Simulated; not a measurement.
**Structure search for LiAl2**

Theory: DFT PBE, scalar-relativistic, plane waves, PAW. Settings: cutoff 420 eV, Γ-centred meshes spaced at most about 0.3 Å⁻¹, and about 0.25 Å⁻¹ or finer for metals (2π included), Gaussian smearing. No spin polarisation.

Energies over the elements count from the elements' standard structures at the same level, with no fitted energy shifts.

These are static total energies at zero pressure. Larger cells and other orderings weren't all tried, so the list isn't exhaustive. For metals, differences of a few meV/atom aren't resolved.

Invented guesses were relaxed alike, and ends that match in structure were merged. ΔE counts from the first row. Coordination counts all near atoms (those within 1.25 times the shortest distance at each site; a plus sign parts nearer from farther groups; a slash parts the counts of unlike sites). The ends were matched against large subsets of the Crystallography Open Database and the Materials Project, so a missing match doesn't prove that a structure is unreported.

```
#                                 reached from       type and space group  atoms  Å³/atom    coordination  ΔE (meV/atom)  gap on mesh (eV)  in databases
1                            YCd2 type (P-3m1)            P-3m1 (No. 164)      3     16.8  Li 8+6, Al 8+6              0              0.00      no match
2                          Li2Pt type (P6/mmm)           P6/mmm (No. 191)      3     17.7   Li 14, Al 3+8              6              0.00      no match
3                        fluorite type (Fm-3m)  fluorite, Fm-3m (No. 225)      3     17.8    Li 8, Al 4+6            221              0.00      no match
4  ordered superstructure of sc with vacancies           P4/mmm (No. 123)      3     19.6    Li 6, Al 2/4            588              0.00      no match
```

The lowest: Space group P-3m1 (No. 164), trigonal, a = 4.509 Å, c = 2.856 Å. Li is surrounded by 6 Al at 2.81 Å, 2 Li at 2.86 Å and 6 Al at 3.17 Å; Al has 5 Al at 2.71–2.86 Å, 3 Li at 2.81 Å, 3 Li at 3.17 Å and 3 Al at 3.35 Å. Its energy over the elements is −0.03 eV/atom. A negative formation energy is needed for stability but isn't enough: competing phases decide. An observed structure of this formula, if there is one, may be missing.

```cif
data_structure
_symmetry_space_group_name_H-M 'P-3m1'
_symmetry_Int_Tables_number 164
_cell_length_a 4.5087
_cell_length_b 4.5087
_cell_length_c 2.8560
_cell_angle_alpha 90.000
_cell_angle_beta 90.000
_cell_angle_gamma 120.000
_cell_volume 50.28
loop_
_atom_site_label
_atom_site_type_symbol
_atom_site_symmetry_multiplicity
_atom_site_Wyckoff_symbol
_atom_site_fract_x
_atom_site_fract_y
_atom_site_fract_z
_atom_site_occupancy
Li1 Li 1 a 0.00000 0.00000 0.00000 1
Al1 Al 2 d 0.33333 0.66667 0.36852 1
```

The second: Space group P6/mmm (No. 191), hexagonal, a = 4.559 Å, c = 2.942 Å. Li has 2 Li at 2.94 Å and 12 Al at 3.02 Å; Al has 3 Al at 2.63 Å, 2 Al at 2.94 Å and 6 Li at 3.02 Å. Counting all near atoms, the first has Li 8+6, Al 8+6 and the second has Li 14, Al 3+8. Cells relaxed within their symmetry can be saddle points.

```cif
data_structure
_symmetry_space_group_name_H-M 'P6/mmm'
_symmetry_Int_Tables_number 191
_cell_length_a 4.5591
_cell_length_b 4.5591
_cell_length_c 2.9415
_cell_angle_alpha 90.000
_cell_angle_beta 90.000
_cell_angle_gamma 120.000
_cell_volume 52.95
loop_
_atom_site_label
_atom_site_type_symbol
_atom_site_symmetry_multiplicity
_atom_site_Wyckoff_symbol
_atom_site_fract_x
_atom_site_fract_y
_atom_site_fract_z
_atom_site_occupancy
Li1 Li 1 a 0.00000 0.00000 0.00000 1
Al1 Al 2 d 0.33333 0.66667 0.50000 1
```

Some types were kept out of the candidates beforehand, so the set may lack a known form.
